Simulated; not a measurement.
# Mo₃Se₄ at a changed volume: Quadrupolar parameters

The cell is a COD entry, relaxed with PBE at fixed cell and then changed (volume scaled by 0.96, ions relaxed).

Space group R-3:H (No. 148); a = 9.4160, c = 11.0585 Å, γ = 120.00°.

| site | Wyckoff | site symmetry | x | y | z |
| --- | --- | --- | --- | --- | --- |
| Mo | 18f | 1 | 0.8263 | 0.8477 | 0.3928 |
| Se7 | 18f | 1 | 0.9567 | 0.6655 | 0.4185 |
| Se13 | 6c | 3. | 0.0000 | 0.0000 | 0.2096 |

One atom of each set is listed; the run and its k-mesh use a cell of 14 atoms with edges of 6.57, 6.57, 6.57 Å.

All values are calculated (DFT, PBE, plane waves and PAW, scalar-relativistic, 420 eV cutoff, Γ-centred 6×6×6 k-points, Fermi–Dirac smearing 0.05 eV), not measured.

Conventions: |V_zz| ≥ |V_yy| ≥ |V_xx|, η = (V_xx − V_yy)/V_zz, C_Q = eQV_zz/h.

95Mo: I = 5/2, Q = -22.00 mb. Nuclear quadrupole moments: year-2017 set (Pyykkö).

| site | atoms | first shell | V_zz (10²¹ V/m²) | η | C_Q (MHz) |
| --- | --- | --- | --- | --- | --- |
| Mo | 6 | 5 Se at 2.52–2.59 Å; also 4 Mo at 2.68–2.83 Å | 4.02 | 0.62 | -2.14 |
| Se7 | 6 | 4 Mo at 2.52–2.59 Å | -8.96 | 0.75 | – |
| Se13 | 2 | 3 Mo at 2.55 Å | -2.59 | 0.00 | – |

An axis of threefold or higher order runs through Se13, so V_zz lies along it and η is zero.

Se has no stable isotope with a ground-state quadrupole moment in the table, so no C_Q is given.

The run finds no gap above 0.1 eV (a metal, or nearly one), so the gradients can move by 10 % or more with the k-mesh. Without spin–orbit coupling (the program notes it for Mo) the gradients can shift by some per cent, and by up to a factor of two, as the program warns.

The run behind this (14 atoms in its input) took 75 s on 4 threads of Intel Xeon Platinum 8259CL (Skylake/Cascade Lake), with a peak memory of 1.9 GiB. Command: `dft run input.yaml --threads 4 --pin off --max-ram 8192MiB --backend cpu --events-out ev --progress --plain --runs-dir out`. The host was shared, so the time is rough. The program was a development build.
